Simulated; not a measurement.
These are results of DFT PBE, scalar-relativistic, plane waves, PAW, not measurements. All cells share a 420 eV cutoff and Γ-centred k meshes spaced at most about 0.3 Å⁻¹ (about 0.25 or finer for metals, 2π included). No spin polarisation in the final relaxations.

All energies are static (0 K, no zero-point motion).

Two forms of AlB₅P₆ were relaxed alike.

1.

```
Al B P
1.0
     5.75229    0.00000    0.00000
    -2.87614    4.98163    0.00000
     0.00000    0.00000    5.48696
Al B P
1 5 6
Direct
  0.00000 0.00000 0.49913
  0.66667 0.33333 0.49923
  0.33333 0.66667 0.49923
  0.34468 0.34468 0.00112
  0.00000 0.65532 0.00112
  0.65532 0.00000 0.00112
  0.66667 0.33333 0.86810
  0.33333 0.66667 0.86810
  0.00000 0.00000 0.91808
  0.37736 0.37736 0.36492
  0.00000 0.62264 0.36492
  0.62264 0.00000 0.36492
```

2.

```
Al B P
1.0
     3.29343    0.00000    0.00000
    -1.64672    2.85219    0.00000
     0.00000    0.00000   16.63371
Al B P
1 5 6
Direct
  0.00000 0.00000 0.49621
  0.00000 0.00000 0.99935
  0.33333 0.66667 0.84213
  0.66667 0.33333 0.68548
  0.33333 0.66667 0.31377
  0.66667 0.33333 0.15649
  0.00000 0.00000 0.88076
  0.33333 0.66667 0.72348
  0.66667 0.33333 0.56689
  0.00000 0.00000 0.35254
  0.33333 0.66667 0.19500
  0.66667 0.33333 0.03791
```

Question: Which form is favoured at zero pressure, and by what margin per atom?

Answer: Cell 1 is lower, by 12 meV/atom. Cell 1 has Al and B ordered on wurtzite sites, space group P31m (No. 157), 13.1 Å³/atom and a gap of 1.05 eV on its mesh; cell 2 has Al and B ordered on zinc blende sites, space group P3m1 (No. 156), 13.0 Å³/atom and no gap. Counting P atoms around Al and B (those within 1.25 times the shortest such distance or 1.15 times the sum of covalent radii), cell 1 and cell 2 both have Al 4, B 4. Both come from invented guesses. A third cell relaxed alike, in P-4m2, lies 14 meV/atom below the lower of the two.

The k mesh leaves some 4 meV/atom of noise in the energy of each metallic cell. Kohn–Sham gaps at this level usually fall short of measured ones. Cells relaxed within their symmetry can be saddle points.

Timing: 3 of the runs behind this (PBE cell relaxation; inputs of 12 atoms) took 58 s to 3.5 min of wall time each, on one thread of Arm Neoverse V2. Launch command: `dft run input.yaml --threads 1 --pin off --max-ram 2560MiB --backend cpu --events-out ev --progress --plain --runs-dir out`. The hosts were shared, so the times are rough. The program was a development build.
